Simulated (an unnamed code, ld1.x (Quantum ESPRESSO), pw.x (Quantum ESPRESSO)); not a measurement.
Equation-of-state test of one TM potential (protactinium)

ld1.x (Quantum ESPRESSO) 7.5 input, shortened:

```
&input
   title='Pa', zed=91., rel=1, dft='PBE', iswitch=3,
   config='[Rn] 5f2 6d1 7s2 7p0'
 /
 &inputp
   pseudotype=2, tm=.true., lloc=1,
   nlcc=.true.
 /
4
7S  1  0   2.00   0.00  2.60  2.60  0.0
6D  3  2   1.00   0.00  2.50  2.50  0.0
5F  4  3   2.00   0.00  1.95  1.95  0.0
7P  2  1   0.00   0.00  4.20  4.20  0.0
 &test
   configts(1)='5f2 6d1 7s2 7p0'
 /
```

Atomic tests: cutoffs needed: 70 Ry and 80 Ry (the cutoffs (Ry, on a coarse ladder) from which the occupation-weighted sum of valence levels, in a spherical-Bessel basis at the reference potential, stays within 10 and 1 mRy of its value at 400 Ry); ghost test: no extra level below or beside the all-electron valence levels (s, d, f, p tested) (spherical-Bessel basis up to 400 Ry, 20 bohr box); configuration tests: 2 of 7 tests not solved or not reliable.

Crystal test: fcc Pa in pw.x 7.5, no spin, 12³ k-points, Fermi–Dirac smearing 0.01 Ry, cutoffs 100/400 Ry. The lattice is a test structure that the element need not adopt, and mesh and smearing are coarse.

pw.x input:

```
&control
  calculation='scf', prefix='x', pseudo_dir='./', outdir='./tmp', tstress=.true., disk_io='none'
/
&system
  ibrav=0, nat=1, ntyp=1, ecutwfc=100, ecutrho=400, nbnd=9,
  occupations='smearing', smearing='fd', degauss=0.01
/
&electrons
  conv_thr=1e-09, mixing_beta=0.4, electron_maxstep=70
/
ATOMIC_SPECIES
Pa 1.0 Pa.UPF
CELL_PARAMETERS angstrom
  0.00000000 2.32718221 2.32718221
  2.32718221 0.00000000 2.32718221
  2.32718221 2.32718221 0.00000000
ATOMIC_POSITIONS crystal
Pa 0.0000 0.0000 0.0000
K_POINTS automatic
12 12 12 0 0 0
```

```bash
pw.x < Pa.scf.in > Pa.scf.out
```

How does the run end?

It converges; the pressure is 37.97 GPa against 0.66 GPa from all-electron LAPW. The largest radius (4.20 bohr) exceeds half the bond length (3.11 bohr), so the spheres overlap, which is one possible source of error among others. This is a poor potential for the solid. Atomic configuration tests: 2 of 7 tests not solved or not reliable. The logarithmic derivative shows an extra or strongly shifted pseudo pole above the reference energy (s near 1.32 Ry). The log shows:

```
     scf convergence threshold =      1.0E-09
     Exchange-correlation= PBE
     number of k points=    72  Fermi-Dirac smearing, width (Ry)=  0.0100
     iteration #  1     ecut=   100.00 Ry     beta= 0.40
     total energy              =     -12.69751892 Ry
     estimated scf accuracy    <       0.22441912 Ry
     iteration #  2     ecut=   100.00 Ry     beta= 0.40
     total energy              =     -12.72239070 Ry
     estimated scf accuracy    <       0.00778017 Ry
     iteration #  3     ecut=   100.00 Ry     beta= 0.40
     total energy              =     -12.72884092 Ry
     estimated scf accuracy    <       0.00195025 Ry
     iteration #  4     ecut=   100.00 Ry     beta= 0.40
     total energy              =     -12.72856191 Ry
     estimated scf accuracy    <       0.00533012 Ry
     [... 4 iterations left out ...]
     iteration #  9     ecut=   100.00 Ry     beta= 0.40
     total energy              =     -12.72971050 Ry
     estimated scf accuracy    <       0.00000003 Ry
     iteration # 10     ecut=   100.00 Ry     beta= 0.40
     total energy              =     -12.72971051 Ry
     estimated scf accuracy    <       0.00000003 Ry
     iteration # 11     ecut=   100.00 Ry     beta= 0.40
     total energy              =     -12.72971051 Ry
     estimated scf accuracy    <          5.5E-09 Ry
     iteration # 12     ecut=   100.00 Ry     beta= 0.40
     the Fermi energy is    11.6926 ev
!    total energy              =     -12.72971051 Ry
     estimated scf accuracy    <          1.7E-10 Ry
     smearing contrib. (-TS)   =      -0.00757645 Ry
     The total energy is F=E-TS. E is the sum of the following terms:
     one-electron contribution =       7.81750305 Ry
     hartree contribution      =       0.20045959 Ry
     xc contribution           =      -7.70821787 Ry
     ewald contribution        =     -13.03187882 Ry
     convergence has been achieved in  12 iterations
          total   stress  (Ry/bohr**3)                   (kbar)     P=      379.67
     Message from routine punch:
     Nothing written, as per user request (disk_io='none')
```

Run time: one of the runs behind this took 5.7 s of wall time on one thread of AMD EPYC 7R43. The machine was shared with other jobs.
